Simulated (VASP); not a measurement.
The system is Ga3BiO4.

```
CELL_PARAMETERS angstrom
3.58205 0.00000 0.00000
0.00000 3.58205 0.00000
0.00000 0.00000 8.47713
ATOMIC_POSITIONS crystal
Ga 0.00000 0.00000 0.72562
Ga 0.00000 0.00000 0.27438
Ga 0.50000 0.50000 0.00000
Bi 0.50000 0.50000 0.50000
O 0.00000 0.50000 0.84144
O 0.50000 0.00000 0.15856
O 0.00000 0.50000 0.15856
O 0.50000 0.00000 0.84144
```

The cell was built by a generator and needn't be a form met in nature.

| Item | Value |
| --- | --- |
| Program | VASP 6.6.1 |
| Task | relaxation of cell and atoms |
| Functional | PBE |
| Potentials or basis | VASP PAW PBE potentials, release 64 (Ga_d, Bi_d, O) |
| Cutoff | 520 eV |
| k mesh | 4 × 4 × 2 |
| Occupations | gaussian, width 0.15 eV |
| Spin | no spin polarisation |

At the start: pressure -3.8 GPa; volume 13.60 Å³/atom.

Problem. How do energy, volume and symmetry change on relaxing?

Solution. Over 17 steps the energy falls by 139.0 meV/atom and the volume is 14.70 Å³/atom (+8.1 %); space group P4/mmm (No. 123, to 0.05 Å).

Step by step:
```csv
step,energy change (eV),largest force (eV/Å),pressure (GPa),volume (Å³)
1,0.0000,3.0195,-3.75,108.77
2,-0.7746,0.6521,4.61,103.75
3,-0.7834,0.3637,5.39,103.26
4,-0.8858,0.2044,-1.95,108.89
5,-0.8977,0.3029,0.14,107.46
6,-0.8976,0.2283,-0.57,107.58
7,-0.9228,0.1697,0.05,107.91
8,-0.9814,0.0960,0.42,108.87
9,-1.0110,0.5486,2.85,110.76
10,-1.0205,0.5314,2.42,111.17
11,-1.0449,0.4911,2.20,112.39
12,-1.0759,0.4060,1.06,114.84
13,-1.0622,0.3231,-0.03,119.69
14,-1.0794,0.3179,0.73,116.61
15,-1.0786,0.3665,0.94,117.35
16,-1.0932,0.2275,0.30,117.42
17,-1.1124,0.0727,-0.24,117.58
```

Final structure:
```yaml
crystal:
  lattice:
    - [3.61491, 0.00000, 0.00000]
    - [0.00000, 3.61491, 0.00000]
    - [0.00000, 0.00000, 8.99780]
  atoms:
    - { symbol: Ga, position: [0.00000, 0.00000, 0.78271] }
    - { symbol: Ga, position: [0.00000, 0.00000, 0.21729] }
    - { symbol: Ga, position: [0.50000, 0.50000, 0.00000] }
    - { symbol: Bi, position: [0.50000, 0.50000, 0.50000] }
    - { symbol: O, position: [0.00000, 0.50000, 0.86054] }
    - { symbol: O, position: [0.50000, 0.00000, 0.13946] }
    - { symbol: O, position: [0.00000, 0.50000, 0.13946] }
    - { symbol: O, position: [0.50000, 0.00000, 0.86054] }
```

Caveat: the k mesh is coarse (spacing up to 0.44 Å⁻¹), so the values aren't converged.

Time and hardware: the PBE cell relaxation behind this (8 atoms in its input) took 5.7 min of wall time on one MPI rank of AMD EPYC 7R13 (Zen 3). Launch command: `mpirun -np 1 vasp_std > vasp.out`. The host was shared, so the time is rough.
